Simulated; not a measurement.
# Property card for Ga₂Se₃

Theory: DFT PBE, scalar-relativistic, plane waves, PAW.

Cutoff 420 eV; k points 10×10×6 on the computed 5-atom cell (Γ-centred); Gaussian smearing, width 0.10 eV; no spin polarisation.

The structure is relaxed at this level of theory with its symmetry kept, and needn't be the ground state of this composition.

```yaml
crystal:
  lattice:
    - [3.65046, 0.00000, 0.00000]
    - [0.00000, 3.65046, 0.00000]
    - [0.00000, 0.00000, 8.58097]
  atoms:
    - { symbol: Ga, position: [0.00000, 0.00000, 0.68972] }
    - { symbol: Ga, position: [0.00000, 0.00000, 0.31028] }
    - { symbol: Se, position: [0.50000, 0.50000, 0.86190] }
    - { symbol: Se, position: [0.50000, 0.50000, 0.13810] }
    - { symbol: Se, position: [0.50000, 0.50000, 0.50000] }
```

| Property | Result |
| --- | --- |
| Space group | P4/mmm (No. 123) |
| Volume per atom | 22.87 Å³ |
| Formation energy from the elements' standard states (uncorrected) | -0.053 eV/atom |
| Kohn–Sham band gap | none (metal) |
| Density of states at the Fermi level | 2.6 states/eV per cell |
| Orbital (Löwdin) character within 0.5 eV of the Fermi level | Se 4p 70 %, Ga 4s 19 %, Ga 4p 7 % |
| Bader charge by site (e) | Ga (2 in the cell) 0.61, Se (2 in the cell) -0.30, Se (1 in the cell) -0.62 |

The cell was found from a structure generator's guess, not taken from experiment. Löwdin shares on free-atom orbitals overweight diffuse shells.

Wall time of the runs with 5 atoms in the input, where recorded: PBE cell relaxation, 1.9 min; PBE single point, 2.9 min. They ran on one thread of Arm Neoverse N1. Launch command: `dft run input.yaml --threads 1 --pin off --max-ram 2048MiB --backend cpu --events-out ev --progress --plain --runs-dir out`. Each time covers all that its run computed. The hosts were shared with other jobs. The program was a development build.
